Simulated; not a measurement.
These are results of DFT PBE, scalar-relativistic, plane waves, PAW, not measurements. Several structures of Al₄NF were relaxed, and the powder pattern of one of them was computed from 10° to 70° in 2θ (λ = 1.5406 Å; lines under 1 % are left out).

Cu Kα1 powder pattern (kinematic, no thermal factors).
```csv
2θ (°),relative intensity
28.05,29
34.53,100
40.08,24
45.05,3
49.63,10
57.97,50
61.86,1
65.61,2
69.26,35
```

**Question.** Which structure gives it?
1.

```
Al N F
1.0
     3.69164    0.00000    0.00000
     0.00000    3.69164    0.00000
     0.00000    0.00000    7.89357
Al N F
4 1 1
Direct
  0.50000 0.00000 0.00000
  0.00000 0.50000 0.00000
  0.00000 0.00000 0.33292
  0.00000 0.00000 0.66708
  0.00000 0.00000 0.00000
  0.50000 0.50000 0.50000
```

2.

```
Al N F
1.0
     2.63020   -3.37250    0.00000
     2.63020    3.37250    0.00000
     0.00000    0.00000    5.11694
Al N F
4 1 1
Direct
  0.23514 0.76486 0.00000
  0.76486 0.23514 0.00000
  0.00000 0.50000 0.50000
  0.50000 0.00000 0.50000
  0.00000 0.00000 0.50000
  0.50000 0.50000 0.00000
```

3.

```
Al N F
1.0
     4.49589    0.00000    0.00000
     0.00000    4.49589    0.00000
     0.00000    0.00000    4.49589
Al N F
4 1 1
Direct
  0.23751 0.23751 0.76249
  0.23751 0.76249 0.23751
  0.76249 0.23751 0.23751
  0.76249 0.76249 0.76249
  0.00000 0.00000 0.00000
  0.50000 0.50000 0.50000
```

**Answer.** 3. Its strongest line, at 2θ = 34.53°, has d = λ/(2 sin θ) = 2.596 Å and is the (1 1 1) reflection of the conventional P-43m cell with a = 4.496 Å. The others have their strongest lines at 36.2° (1); 38.5° (2).

The cells needn't be stable.
